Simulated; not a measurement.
Input

```yaml
crystal:
  lattice:
    - [4.4930560488, 0.0, 0.0]
    - [-2.2465280244, 3.8911006789, 0.0]
    - [0.0, 0.0, 4.9923929492]
  atoms:
    - { symbol: Se, position: [0.2178291882, 0.0, 0.3333333333] }
    - { symbol: Se, position: [1.0, 0.2178291882, 0.6666666667] }
    - { symbol: Se, position: [0.7821708118, 0.7821708118, 0.0] }
hamiltonian:
  xc: r2scan
  pseudopotentials:
    kind: paw
    paw:
      Se: "pseudopotentials/Se.paw"
basis:
  ecutwfc: 500
  fft_grid_basis: typed
kpoints:
  mp_grid: { grid: [8, 8, 7], shift: [0, 0, 0] }
magnetization:
  spin_polarized: false
scf:
  occupations: { method: fermi_dirac, width: 0.01 }
  lower_state_search: "off"
output:
  stress: true
```

Terminal output

```
Engine: dft, x86_64-unknown-linux-gnu
Pseudopotentials: kind: paw
Pseudopotential: Se, paw, valence charge 16, recommended cutoff 500 eV (meta_gga) 
Functional definition: r2SCAN
  parameter k0 = 0.174
  parameter k1 = 0.065
  parameter a1 = 4.9479
  exchange = r2scan_x(k0 = k0, k1 = k1, a1 = a1)
  correlation = r2scan_c
Crystal: 3 atoms, lattice volume = 87.282 Å³
Basis set: ecut = 500 eV, 2209 PW (Γ), exchange–correlation on 144×144×160 points (64 copies of the dense FFT grid, shifted against one another)
Bands: 28, of which v1, the nominal top of the filled ones, is band 24 counted from 1 (23 counted from 0)
Symmetry: 6 space group operations
Space group: P3121 (ITA 152), of the structure as read, at distance tolerance 4.4e-5 Å
k-points: 55 of 448 (time reversal used)
Non-local potential: Se, projectors of the file, l = 0: 2, l = 1: 2, l = 2: 3, l = 3: 1
PAW form: soft (Blöchl's): semilocal exchange-correlation on the pseudo side does not see the compensation charge
PAW frozen core: Se, regenerated for the run's functional (the file was generated under x = pbe(κ = 0.804, μ = 0.2195149727645171), c = pbe(β = 0.06672455060314922))
PAW one-centre angular grid: Se, 590 points (default); XC on 160 Gauss nodes
Initial density: superposition of atomic densities (neutral atoms: chi_scale 0, normalization atom), corrected by the library's trained network
Initial wavefunctions: pseudopotential atomic-orbital guess
Functional: x = r2scan, c = r2scan; τ floored in thin density (d = 2e-4 eV/Å³)
SCF iter   1: F=-16434.376613 eV  HF=-16434.371140 eV  |F-HF|=5.47e-3  |Δ(HF+E_count)|=         —  Δρ=2.84e-3  dr2=4.65e-3  dr2_τ=9.26e-3  ethr=1.77e-3  ⟨swp⟩=6.3  Hψ=6898  notcnv=0
SCF iter   2: F=-16434.379703 eV  HF=-16434.379257 eV  |F-HF|=4.46e-4  |Δ(HF+E_count)|=   8.12e-3  Δρ=1.75e-3  dr2=1.63e-3  dr2_τ=3.33e-5  ethr=9.69e-6  ⟨swp⟩=2.9  Hψ=3831  notcnv=0
SCF iter   3: F=-16434.379898 eV  HF=-16434.379786 eV  |F-HF|=1.12e-4  |Δ(HF+E_count)|=   5.29e-4  Δρ=6.44e-4  dr2=2.31e-4  dr2_τ=4.75e-6  ethr=3.39e-6  ⟨swp⟩=2.0  Hψ=2305  notcnv=0
SCF iter   4: F=-16434.379920 eV  HF=-16434.379915 eV  |F-HF|=4.94e-6  |Δ(HF+E_count)|=   1.29e-4  Δρ=1.05e-4  dr2=9.59e-6  dr2_τ=2.66e-7  ethr=4.81e-7  ⟨swp⟩=2.0  Hψ=2475  notcnv=0
SCF iter   5: F=-16434.379922 eV  HF=-16434.379922 eV  |F-HF|=2.02e-7  |Δ(HF+E_count)|=   6.73e-6  Δρ=1.83e-5  dr2=3.46e-7  dr2_τ=7.01e-9  ethr=2.00e-8  ⟨swp⟩=2.0  Hψ=2035  notcnv=0
SCF iter   6: F=-16434.379922 eV  HF=-16434.379922 eV  |F-HF|=1.04e-8  |Δ(HF+E_count)|=   2.27e-7  Δρ=3.14e-6  dr2=8.49e-9  dr2_τ=2.55e-10  ethr=2.08e-10  ⟨swp⟩=4.0  Hψ=5158  notcnv=0
SCF 1 converged in 6 iterations: F = -16434.379922 eV  dr2 = 8.49e-9
SCF converged after 6 iterations
Free energy (F): -16434.379922 eV
Harris-Foulkes:  -16434.379922 eV  (|F-HF|=1.04e-8)
Internal energy: -16434.379922 eV  (E = F + TS)
E sigma→0 (E₀):  -16434.379922 eV
Fermi energy:    6.486306 eV
--- Per-component energies (eV) ---
  E_band       = -1305.848960
  E_kinetic    = 351.160281
  E_local      = -8009.883789  (includes V_loc(G=0)·N_el)
  E_nonlocal   = -1781.807334
  E_hartree    = 3908.569510
  E_xc         = -292.169776
  E_vxc        = -314.208458  (∫ρ·V_xc dr)
  E_paw        = -5777.479042  (= ΣΔE_a)
  E_vpaw       = 615.833519  (= ΣTr[D̂ρ^β])
  E_aug_tail   = -0.000630  (compensation charges beyond the density's cutoff)
  E_vtau       = 15.920184  (kinetic-family band-sum trace: ∫τ·v_τ [+ j·A + Jᵃ·Aᵃ] dr)
  E_ewald      = -4827.474830
  E_core_change = -5.294311  (= ΣΔE_core)
  E_smearing   = -0.000000  (= −TS)
  E_closure    = 0.000000  (closes the sum)
  Σ components = -16434.379922   (vs F -16434.379922, Δ=0.00e0)
--- Stress (GPa, compression-positive) ---
        0.030166       0.000000      -0.000000
        0.000000       0.030166      -0.000000
       -0.000000      -0.000000       0.036960
  P = ⅓ Tr σ = 0.0324 GPa (0.324 kbar)
```

Launched by

```sh
dft run input.yaml --threads 2 --pin off --max-ram 5120MiB --backend cpu --events-out ev --progress --plain --runs-dir out
```

On 2 threads of Intel(R) Xeon(R) 6975P-C (Granite Rapids) (shared host) this took about 9.8 s of wall time and 18 s of CPU time, with 0.59 GiB at the peak.
